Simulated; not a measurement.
Computed with an electronic-structure code, DFT PBE, scalar-relativistic, plane waves, PAW. All cells share a 420 eV cutoff and Γ-centred k meshes spaced at most about 0.3 Å⁻¹ (about 0.25 or finer for metals, 2π included). No spin polarisation.

Temperature and zero-point effects are left out.

Two relaxed structures of YBe:

A.

```
Y Be
1.0
     3.13541    0.00000    0.00000
     0.00000    3.13541    0.00000
     0.00000    0.00000    8.00056
Y Be
2 2
Direct
  0.50000 0.00000 0.68397
  0.00000 0.50000 0.31603
  0.50000 0.00000 0.05747
  0.00000 0.50000 0.94253
```

B.

```
Y Be
1.0
     3.41861    0.00000    0.00000
     0.00000    3.41861    0.00000
     0.00000    0.00000    3.41861
Y Be
1 1
Direct
  0.50000 0.50000 0.50000
  0.00000 0.00000 0.00000
```

Problem. Which is lower in energy, and by how much?

Solution. B is lower, by 204 meV/atom. A has space group P4/nmm (No. 129), 19.7 Å³/atom and no gap on its mesh; B has the caesium chloride type, space group Pm-3m (No. 221), 20.0 Å³/atom and no gap. Counting all near atoms (those within 1.25 times the shortest distance at each site; a plus sign parts nearer from farther groups), A has Y 9+4, Be 4+1 and B has Y 8+6, Be 8+6. Even the lower one lies +0.09 eV/atom against the reference forms of the elements (uncorrected), so neither is stable at this level. In A, Y has 5 Be at 2.99–3.03 Å, 4 Y at 3.14 Å and 4 Y at 3.69 Å; Be is surrounded by 4 Be at 2.40 Å, 5 Y at 2.99–3.03 Å and 4 Be at 3.14 Å. In B, Y has 8 Be at 2.96 Å and 6 Y at 3.42 Å; Be has 8 Y at 2.96 Å and 6 Be at 3.42 Å. Both come from invented guesses.

Cells relaxed within their symmetry can be saddle points.
